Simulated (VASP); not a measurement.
GaF:

```
Ga F
1.0
     2.88766    0.00000    0.00000
     0.00000    2.88766    0.00000
     0.00000    0.00000    3.91613
Ga F
1 1
Direct
  0.00000 0.00000 0.00000
  0.50000 0.50000 0.50000
```

The cell was built by a generator and needn't be a form met in nature.

| Property | Result |
| --- | --- |
| Program | VASP 6.6.1 |
| Task | relaxation of cell and atoms |
| Functional | RPBE |
| Dispersion | D3(BJ) |
| Potentials or basis | VASP PAW PBE potentials, release 64 (Ga_d, F) |
| Cutoff | 600 eV |
| k mesh | 9 × 9 × 7 |
| Occupations | fermi-dirac, width 0.05 eV |
| Spin | no spin polarisation |

At the start: pressure -7.4 GPa; volume 16.33 Å³/atom.

Q: Where does the relaxation end?

A: Over 13 steps the energy falls by 159.5 meV/atom and the volume is 13.87 Å³/atom (-15.1 %); space group Pm-3m (No. 221, to 0.05 Å).

The path:
```csv
step,energy change (eV),largest force (eV/Å),pressure (GPa),volume (Å³)
1,0.0000,0.0000,-7.41,32.65
2,-0.2174,0.0000,-4.24,29.17
3,-0.2853,0.0000,1.41,26.58
4,-0.2852,0.0000,1.03,26.70
5,-0.2930,0.0000,0.38,27.07
6,-0.3041,0.0000,-1.42,28.15
7,-0.3107,0.0000,-0.74,27.91
8,-0.3156,0.0000,0.23,27.57
9,-0.3128,0.0000,2.31,26.86
10,-0.3165,0.0000,0.96,27.31
11,-0.3186,0.0000,0.38,27.59
12,-0.3189,0.0000,-0.11,27.80
13,-0.3190,0.0000,0.01,27.74
```

Final structure:
```
Ga F
1.0
     3.02475    0.00000    0.00000
     0.00000    3.02475    0.00000
     0.00000    0.00000    3.03185
Ga F
1 1
Direct
  0.00000 0.00000 0.00000
  0.50000 0.50000 0.50000
```

Caveat: the volume moved by over 15 % at a fixed basis, so the end points are rough; the PAW data sets were made with another functional, which shifts forces and pressure a little.

Time and hardware: the RPBE+D3(BJ) cell relaxation behind this (2 atoms in its input) took 86 s on one MPI rank of Intel Xeon 6975P-C (Granite Rapids). The command was `mpirun -np 1 vasp_std > vasp.out`. The host was shared with other jobs, which can slow a run.
